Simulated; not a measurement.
Charge transition levels of Ga started on a Ge site in diamond Ge

Supercell of 128 atoms (a = 16.053 Å, b = 16.053 Å, c = 16.053 Å, α = 60.00°, β = 60.00°, γ = 60.00°), the single k point (¼, ¼, ¼) without its symmetry partners, the program with PAW and plane waves, without spin–orbit coupling. Each charge state was relaxed with PBEsol; other functionals are single points on PBEsol atoms; where several starts ran, each row takes the lowest. The valence top and gap of the host come from its small cell on a dense mesh, with the band extrema sought between the mesh points, lined up by the mean potential. Energies hold the monopole and alignment terms (assumed dielectric constant 16.0) and put the Fermi level at the host's valence top.

PBEsol (host gap 0.00 eV):

```tsv
charge	energy less that of q = 0 (eV)	moment (μB)	nearest atoms to the placed atom or the middle of the vacant sites (Å)
0*	0.000	0.0	Ge 2.42, Ge 2.43, Ge 2.43, Ge 2.43
−2*	0.362	0.0	Ge 2.42, Ge 2.42, Ge 2.42, Ge 2.44
```

Where do the PBEsol transition levels lie? A level (q/q′) is [E(q′) − E(q)]/(q − q′).

Among the charges computed, from the valence top: (0/−2) at 0.18 eV (with a starred state), above the gap, across charges that are missing here (it is a level only if those are never the lowest).

r²SCAN (host gap 0.35 eV):

```csv
charge,energy less that of q = 0 (eV),moment (μB),nearest atoms to the placed atom or the middle of the vacant sites (Å)
0*,0.000,0.0,"Ge 2.42, Ge 2.43, Ge 2.43, Ge 2.43"
−2*,0.721,0.8,"Ge 2.42, Ge 2.42, Ge 2.42, Ge 2.44"
```

Where do the r²SCAN transition levels lie? A level (q/q′) is [E(q′) − E(q)]/(q − q′).

Among the charges computed, from the valence top: (0/−2) at 0.36 eV (with a starred state), above the gap, across charges that are missing here (it is a level only if those are never the lowest).

* the charge sits partly or wholly in a band of the host, so this cell can't place a level with this state, and a match or miss with it says little.

A level within a few tenths of an eV of an edge may be shallow, or near the edge only because that functional's gap is too small. A cell of this size at one k point can't place a shallow carrier.

PBEsol closes or nearly closes the host's gap, so its charge states and levels have no sound basis.

By PBEsol the host's top filled band at this k point lies 0.08 eV below the valence top and its lowest empty band 0.12 eV above the conduction edge. By r²SCAN the host's top filled band at this k point lies 0.09 eV below the valence top and its lowest empty band 0.13 eV above the conduction edge. A charge in those bands shifts the levels by as much, and the point-charge term doesn't apply to it.

A level outside the gap means that one of its two charge states isn't stable for a Fermi level in the gap, in this cell.

Wall times: PBEsol single point (4 runs, 2 to 128 atoms), 1.9 to 71 s each on 2 to 8 threads, plus one NVIDIA GB300 GPU for 2 of the runs; PBEsol relaxation (2 runs, 128 atoms), 14 s each on one NVIDIA GB200 GPU, with 8 threads; r2SCAN single point (7 runs, 2 to 128 atoms), 1.3 to 98 s each on 2 to 8 threads, plus one NVIDIA GB200 or GB300 GPU for 4 of the runs. They ran on 2 to 8 threads of Arm Neoverse V2 (where recorded), plus one NVIDIA GB200 or GB300 GPU for 8 of the runs. Launch command of the longest: `dft run in.yaml --threads 8 --pin off --max-ram 118750MiB --runs-dir r --events-out ev --progress --plain --backend cuda --devices 0,`. The times give a sense of scale, and aren't a controlled comparison. Some machines were shared with other jobs. The program was a development build.
